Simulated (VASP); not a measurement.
# NaYSe2 (I-III-VI2 or I-V-VI2 ordering on rocksalt lattice): one LDA single-point calculation in two programs

```
Na Y Se
1.0
     2.06648    1.19308    6.92478
    -2.06648    1.19308    6.92478
     0.00000   -2.38616    6.92478
Na Y Se
1 1 2
Direct
  0.00000 0.00000 0.00000
  0.50000 0.50000 0.50000
  0.24371 0.24371 0.24371
  0.75629 0.75629 0.75629
```

Datasets and cutoffs are each program's own. VASP's cell holds 30 valence electrons and the unnamed code's 52. LDA means the Perdew–Zunger form with relativistic exchange in VASP and the Perdew–Wang form in the unnamed code. The unnamed code's stress includes a Pulay correction; VASP's doesn't.

Cutoffs: 520 eV in VASP, 420 eV in the unnamed code. k meshes: 8×8×8 and 8×8×8.

```csv
,VASP,unnamed code
gap between bands v and c,1.72 eV,1.74 eV
least direct gap,2.66 eV,2.67 eV
pressure,-3.2 GPa,-3.3 GPa
largest force,0.22 eV/Å,0.23 eV/Å
```

Band v is the last that the valence electrons fill when counted band by band, and c is the next. Levels in eV from the top of v, the unnamed code:

```csv
point,v−1,v,c,c+1
Γ,0.00,0.00,2.85,2.85
L,-1.28,-0.78,2.17,4.36
B1,-1.35,-1.09,3.12,3.50
B,-1.35,-1.09,3.12,3.50
Z,-0.12,-0.12,2.88,2.88
X,-1.39,-1.12,3.14,3.71
Q,-1.39,-1.12,3.14,3.71
F,-1.00,-0.93,1.74,4.31
```

VASP:

```csv
point,v−1,v,c,c+1
Γ,0.00,0.00,2.83,2.83
L,-1.28,-0.78,2.16,4.34
B1,-1.35,-1.09,3.10,3.49
B,-1.35,-1.09,3.10,3.49
Z,-0.12,-0.12,2.86,2.86
X,-1.39,-1.13,3.13,3.69
Q,-1.39,-1.13,3.13,3.69
F,-1.00,-0.93,1.72,4.29
```

Forces (eV/Å), VASP:

```json
{"atom": "Na", "Fx": "0.000", "Fy": "0.000", "Fz": "0.000"}
{"atom": "Y", "Fx": "0.000", "Fy": "0.000", "Fz": "0.000"}
{"atom": "Se", "Fx": "0.000", "Fy": "0.000", "Fz": "-0.222"}
{"atom": "Se", "Fx": "0.000", "Fy": "0.000", "Fz": "0.222"}
```

unnamed code:

| atom | Fx | Fy | Fz |
| --- | --- | --- | --- |
| Na | 0.000 | 0.000 | 0.000 |
| Y | 0.000 | 0.000 | 0.000 |
| Se | 0.000 | 0.000 | -0.233 |
| Se | 0.000 | 0.000 | 0.233 |

The LDA single point behind this (4 atoms in its input) took 7.3 min (wall time) on one MPI rank of Intel Xeon Platinum 8488C. The command was `mpirun -np 1 vasp_std`. The host was shared, so the time is rough.
